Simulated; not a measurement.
Theory: DFT PBE, scalar-relativistic, plane waves, PAW. All cells share a 420 eV cutoff and Γ-centred k meshes spaced about 0.3 Å⁻¹ or finer (0.25 for metals, 2π included). No spin polarisation.

This relaxed BaSr₂S₃ cell comes from a structure search over trial cells.

```cif
data_structure
_symmetry_space_group_name_H-M 'P 1'
_symmetry_Int_Tables_number 1
_cell_length_a 4.3683
_cell_length_b 4.3683
_cell_length_c 10.7217
_cell_angle_alpha 90.000
_cell_angle_beta 90.000
_cell_angle_gamma 120.000
_cell_volume 177.18
loop_
_atom_site_label
_atom_site_type_symbol
_atom_site_fract_x
_atom_site_fract_y
_atom_site_fract_z
_atom_site_occupancy
Ba1 Ba 0.00000 0.00000 0.00000 1
Sr1 Sr 0.66667 0.33333 0.66062 1
Sr2 Sr 0.33333 0.66667 0.33938 1
S1 S 0.66667 0.33333 0.17881 1
S2 S 0.33333 0.66667 0.82119 1
S3 S 0.00000 0.00000 0.50000 1
```

Task: Is this structure dynamically stable?

Result: As far as tested, yes. The phonons on a 2×2×1 q mesh of the computed 6-atom cell show no imaginary mode. After random moves of the atoms it relaxes back. The optical modes at Γ run from 70 to 249 cm⁻¹ without the long-range field that lifts LO modes in polar insulators. Around Ba lie 6 S at 3.17 Å, 6 Ba at 4.37 Å and 6 Sr at 4.43 Å; Sr has 6 S at 3.05 Å, 9 Sr at 4.27–4.37 Å and 3 Ba at 4.43 Å; S on a site of symmetry 3m has 3 Sr at 3.05 Å and 3 Ba at 3.17 Å; S on a site of symmetry -3m is surrounded by 6 Sr at 3.05 Å.

Wall time of the runs, where recorded: PBE cell relaxation (6 atoms), 20 s on one thread; PBE phonon run, 4.1 min on 3 threads. They ran on Arm Neoverse V1. Launch command of the longer: `dft run input.yaml --threads 3 --pin off --max-ram 7680MiB --backend cpu --events-out ev --progress --plain --runs-dir out`. This isn't a like-for-like benchmark. The hosts were shared with other jobs. The program was a development build.
